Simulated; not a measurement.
## Si2F3: competing structures

These are results of DFT PBE, scalar-relativistic, plane waves, PAW, not measurements. Settings: cutoff 420 eV, Γ-centred meshes spaced at most about 0.3 Å⁻¹, and about 0.25 Å⁻¹ or finer for metals (2π included), Gaussian smearing. Spin is collinear in cells that carry moments; the others ran without spin or lost their moments.

The zero of energy is the elements' standard structures at the same level (F₂ as a molecule); no fitted shifts are applied.

All energies are static (0 K, no zero-point motion). Only the structures computed here compete, so a lower one can exist. The k mesh leaves some 4 meV/atom of noise in the energy of each metallic cell. Weakly bound directions are ill-defined at this level, which has no dispersion term (R-3m, R32, C2/m, P-3m1, P6/mmm at 18.9 Å³/atom), and this can change margins and order among such cells. In R-3m, P6/mmm at 12.3 Å³/atom, R32, C2/m, P-3m1 and others an odd number of electrons in the primitive cell allows no gap without spin; a larger cell or a magnetic state could open one. A magnetic state wasn't ruled out in cells without spin, among them R-3m, P6/mmm at 12.3 Å³/atom, R32, C2/m, P-3m1 and others. Another magnetic order may lie lower.

Invented guesses were relaxed alike, and ends that match in structure, energy and magnetic state were merged. ΔE counts from the first row. Coordination counts F atoms around Si (those within 1.25 times the shortest such distance or 1.15 times the sum of covalent radii, 1.27 where that leaves under three; a plus sign parts nearer from farther groups; the shortest distance is added where it exceeds 1.18 times the sum of covalent radii; a slash parts the counts of unlike sites). The ends were matched against large subsets of the Crystallography Open Database and the Materials Project, so a missing match doesn't prove that a structure is unreported.

```tsv
#	reached from	type and space group	atoms	Å³/atom	coordination	ΔE (meV/atom)	gap on mesh (eV)	moments	in databases
1	corundum type (R-3c), changed on relaxing	R-3m (No. 166)	5	14.9	Si 3	0	0.00	none	no match
2	random cell	P6/mmm (No. 191)	5	12.3	Si 2	247	0.00	none	no match
3	Ni3Se2 type (R32)	R32 (No. 155)	5	21.5	Si 3	254	0.00	none	no match
4	In2Se3 type (C2/m)	C2/m (No. 12)	5	13.3	Si 2+2	255	0.00	none	no match
5	Tb2O3 type (P-3m1)	P-3m1 (No. 164)	5	16.0	Si 3+3 from 2.2 Å	529	0.00	none	no match
6	random cell	Pm-3m (No. 221)	5	15.3	Si 6 from 2.1 Å/12 from 3.0 Å	645	0.00	parallel, 0.6 μB	no match
7	random cell	P6/mmm (No. 191)	5	18.9	Si 6 from 2.5 Å	1221	0.00	none	no match
```

The lowest: Space group R-3m (No. 166), trigonal, a = 4.855 Å, c = 10.971 Å. Si has 3 F at 1.87 Å; F is surrounded by 2 Si at 1.87 Å and 4 F at 2.43 Å. Its energy over the elements is −1.53 eV/atom. A negative formation energy is needed for stability but isn't enough: competing phases decide. An observed structure of this formula, if there is one, may be missing.

```cif
data_structure
_symmetry_space_group_name_H-M 'R-3m:H'
_symmetry_Int_Tables_number 166
_cell_length_a 4.8549
_cell_length_b 4.8549
_cell_length_c 10.9711
_cell_angle_alpha 90.000
_cell_angle_beta 90.000
_cell_angle_gamma 120.000
_cell_volume 223.94
loop_
_atom_site_label
_atom_site_type_symbol
_atom_site_symmetry_multiplicity
_atom_site_Wyckoff_symbol
_atom_site_fract_x
_atom_site_fract_y
_atom_site_fract_z
_atom_site_occupancy
Si1 Si 6 c 0.33333 0.66667 0.38753 1
F1 F 9 d 0.33333 0.16667 0.16667 1
```

The second: Space group P6/mmm (No. 191), hexagonal, a = 4.438 Å, c = 3.602 Å. Around Si lie 2 F at 1.80 Å; F on a site of symmetry -6m2 is surrounded by 2 Si at 1.80 Å and 6 F at 2.56 Å; F on a site of symmetry 6/mmm has 6 F at 2.56 Å (long against the sum of covalent radii). Counting F atoms around Si, the first has Si 3 and the second has Si 2. Cells relaxed within their symmetry can be saddle points. Some structure types and database cells were kept out of the candidates from the start, so a known form may be missing.
